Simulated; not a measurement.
Start of a relaxation of YB6:

```xyz
7
Lattice="4.1981 0.0000 0.0000 0.0000 4.1981 0.0000 0.0000 0.0000 3.8813" Properties=species:S:1:pos:R:3 pbc="T T T"
Y     0.0000    0.0000    1.9407
B     2.0990    2.0990    2.9479
B     2.0990    2.0990    0.9334
B     0.0000    2.0990    3.2534
B     2.0990    0.0000    0.6280
B     0.0000    2.0990    0.6280
B     2.0990    0.0000    3.2534
```

Theory: DFT PBE, scalar-relativistic, plane waves, PAW. Cutoff 420 eV, Gaussian smearing, Γ-centred meshes. Cell and atoms relax first on a coarse mesh, the cell is then made exact in the group found at 0.06 to 0.08 Å, and last on a converged mesh; the steps can't lower the symmetry of their start. No spin polarisation.

A guess keeps its type if space group and coordination stay and the shape of the cell changes little (axis ratios within about 15 %, angles within 6°); the volume may change.

Q: Will the relaxed cell still be of the starting type?

A: It doesn't keep its type. The symmetry stays P4/mmm (No. 123). The volume per atom shrinks by 10.3 %, from 9.8 to 8.8 Å³. The shortest distance goes from 1.26 Å (B–B) to 1.71 Å (B–B). The ratio c/a of the conventional cell changes by a factor of 1.95. Counting neighbours within 15 % of an atom's shortest distance, the start has B 1/6, Y 8 and the end B 3/4, Y 16. In detail, at the end Y is surrounded by 16 B at 2.59–2.63 Å; B on a site of symmetry 4mm is surrounded by 4 B at 1.84 Å, 1 B at 2.39 Å and 4 Y at 2.59 Å; B on a site of symmetry 2mm is surrounded by 1 B at 1.71 Å, 2 B at 1.84 Å, 4 B at 2.29 Å and 2 Y at 2.63 Å.

```
Y B
1.0
     3.24124    0.00000    0.00000
     0.00000    3.24124    0.00000
     0.00000    0.00000    5.83978
Y B
1 6
Cartesian
  0.0000 0.0000 2.9199
  1.6206 1.6206 4.1167
  1.6206 1.6206 1.7231
  0.0000 1.6206 4.9866
  1.6206 0.0000 0.8531
  0.0000 1.6206 0.8531
  1.6206 0.0000 4.9866
```

The zero of energy is the elements' standard structures at the same level; no fitted shifts are applied.

Q: At what energy does it end?

A: +0.09 eV/atom. A positive value: parting into the elements would lower its energy.

The last run used a 10×10×6 mesh (in the run's order of axes) for its 7-atom cell and Gaussian smearing of 0.10 eV. The cell is a metal run without spin; a magnetic state may lie lower. A structure relaxed within its symmetry needn't be a true minimum. Another cell of the same search, in Pm-3m, lies 0.49 eV/atom lower, so this cell isn't the stable form at this level.

In counts of neighbours, a slash parts the counts of unlike sites.

Run times: 4 of the runs behind this (inputs of 7 atoms; 1 unconverged or failed) lasted 11 to 50 s of wall time each, on one thread of Arm Neoverse V1. Launch command: `dft run input.yaml --threads 1 --pin off --max-ram 2560MiB --backend cpu --events-out ev --progress --plain --runs-dir out`. The hosts were shared, and the program was a development build.
